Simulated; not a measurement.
Set up this calculation, as the native input.

- Task: single point
- Functional: PBEsol
- Potentials or basis: built-in PAW
- Cutoff: 420 eV (not typed: the program's choice for these potentials)
- k mesh: 4 × 6 × 5
- Occupations: gaussian, width 0.05 eV
- Spin: collinear spin, antiferromagnetic start
- Starting moments: [0.6, -0.6, 0.0, 0.0, 0.0, 0.0] μB
- Hubbard terms: Cu d U = 8 eV
- Hubbard projectors: ortho-atomic (the default)
- Double counting: fll (the default)

CuF2:

```
Cu F
1.0
     5.18789    0.00000    0.00000
     0.00000    3.18028    0.00000
    -0.00255    0.00000    3.65801
Cu F
2 4
Direct
  0.00000 0.00000 0.00000
  0.50000 0.50000 0.00000
  0.68790 0.00000 0.28890
  0.18790 0.50000 0.28890
  0.31210 0.00000 0.71110
  0.81210 0.50000 0.71110
```

The cell comes from a database or a generator and needn't be the stable form of this composition.

The cell isn't the ideal one: another cell of the same crystal, with 6 atoms.

One way to write it, as run:

input.yaml

```yaml
crystal:
  lattice:
    - [5.18789168, 0.0, 0.0]
    - [0.0, 3.1802808, 0.0]
    - [-0.00255377, 0.0, 3.65800758]
  atoms:
    - { symbol: Cu, position: [0.0, 0.0, 0.0], spin: 0.6 }
    - { symbol: Cu, position: [0.5, 0.5, 0.0], spin: -0.6 }
    - { symbol: F, position: [0.6879, 0.0, 0.2889] }
    - { symbol: F, position: [0.1879, 0.5, 0.2889] }
    - { symbol: F, position: [0.3121, 0.0, 0.7111] }
    - { symbol: F, position: [0.8121, 0.5, 0.7111] }
hamiltonian:
  xc: pbesol
  pseudopotentials: { kind: paw }
  hubbard: { sites: [{ species: Cu, l: d, u_eff: 8.0 }] }
magnetization:
  spin_polarized: true
kpoints:
  mp_grid: { grid: [4, 6, 5] }
scf:
  occupations: { method: gaussian, width: 0.05 }
output:
  forces: true
  stress: true
  eigenvalues: true
```

Potentials or basis: built-in PAW.

Launch:

```sh
$ dft run input.yaml --threads 2 --pin off --max-ram 5632MiB --backend cpu --events-out ev --progress --plain --runs-dir out
```

It gave:

| Item | Value |
| --- | --- |
| Pressure | 2.5 GPa |
| Largest force | 1.778 eV/Å |
| Band gap on the k mesh | 2.59 eV |
| Net moment | 0.00 μB per cell |
| Absolute moment | 1.89 μB per cell |
| Site moments | Cu +0.80, -0.80; F +0.02, -0.02 μB |

Caveat: the magnetic or orbital state may not be the lowest; odd divisions of the mesh miss points on the zone boundary, where band edges often lie, so the gap on the mesh can be too wide; the pressure holds a Pulay correction of +1.0 GPa for the finite cutoff; the PAW data sets come from PBE, with cores solved anew for the run's functional, which leaves a small shift of forces and pressure; forces of over 1 eV/Å show positions far from the minimum, so gaps and moduli don't describe the material at rest.

Run time: 37 s on 2 threads of Arm Neoverse V2, on a shared host, peak memory 1 GiB.
